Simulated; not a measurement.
# Structure optimisation: titanium, simple cubic

Method: DFT, r2SCAN, plane waves (500 eV) with PAW, scalar-relativistic. (PAW data from PBE, frozen cores regenerated.)

k-point mesh 12×12×12, Fermi-Dirac smearing 0.05 eV, starting moments 1.00 μB. Cell and atoms relax.

Starting structure:

```
CELL_PARAMETERS angstrom
2.67171 0.00000 0.00000
0.00000 2.67171 0.00000
0.00000 0.00000 2.67171
ATOMIC_POSITIONS crystal
Ti 0.00000 0.00000 0.00000
```

Task: What cell does the relaxation end in?

Result: Pm-3m (spin ignored) with a = 2.690 Å; 19.46 Å³ per atom against 19.07 at the start (2.1 %).

Task: How much energy does the relaxation gain?

Result: 1.9 meV per atom.

Path of the relaxation (the plane waves are chosen anew near the end, which can shift the energy a little):

```
step  E − E(final) (meV/atom)  V (Å³/atom)  P (GPa)  max force (eV/Å)
   0                     1.87       19.071     1.55             0.000
   1                     0.29       19.491    -0.11             0.000
   2                     0.27       19.463     0.00             0.000
   3                     0.00       19.463     0.01             0.000
```

Task: Which magnetic state does it end in?

Result: ferromagnetic, net 1.60 μB per atom; moments 1.23 μB.

A run of the r2SCAN relaxation behind this took 17 s of wall time on 2 threads of Intel Xeon Platinum 8259CL (Skylake/Cascade Lake), with a peak memory of 0.42 GiB. Command: `dft run input.yaml --threads 2 --pin off --max-ram 6144MiB --backend cpu --events-out ev --progress --plain --runs-dir out`. The host was shared, so the time is rough. The program was a development build.
